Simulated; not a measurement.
Two states of LaFeO3

```
CELL_PARAMETERS angstrom
4.01042 0.00000 0.00000
0.00000 4.01042 0.00000
0.00000 0.00000 8.02084
ATOMIC_POSITIONS crystal
Fe 0.00000 0.00000 0.00000
Fe 0.00000 0.00000 0.50000
O 0.50000 0.00000 0.00000
O 0.50000 0.00000 0.50000
O 0.00000 0.50000 0.00000
O 0.00000 0.50000 0.50000
O 0.00000 0.00000 0.25000
O 0.00000 0.00000 0.75000
La 0.50000 0.50000 0.25000
La 0.50000 0.50000 0.75000
```

The numbers come from plane-wave PAW DFT: PBEsol, with U_eff = 2.26 eV on Fe d (all-electron-ortho-atomic projectors), 420 eV, 6×6×3 Γ-centred k points, fermi-dirac occupations (width 0.1 eV). Nothing was relaxed.

State A: Fe1 down, Fe2 up (collinear spin). State B: Fe1 up, Fe2 up (collinear spin).

**Question.** Which state is lower, and how do they differ?

**Answer.** State A is lower by 23.1 meV an atom at zero smearing; in free energy at this smearing B lies +20.1 meV an atom from A.

| state | free energy (meV/atom) | largest moment in a small sphere (μB) | net moment (μB/cell) | gap on mesh (eV) | pressure (GPa) | largest force (eV/Å) |
| --- | --- | --- | --- | --- | --- | --- |
| A | 0.0 | 3.74 | 0.00 | metal | -13.5 | 0.00 |
| B | 20.1 | 3.67 | 9.09 | metal | -14.2 | 0.00 |

Origin: a known structure type with other elements, at an estimated volume, so it need not be a known compound. Caveats: another magnetic order, which this cell may not hold, can open a gap; atoms or cell far from equilibrium.

Timing: of two timed runs behind this (inputs of 10 atoms), the shorter took 48 s of wall time and the longer 2 min, on 2 threads (processor not recorded). The program was a development build.
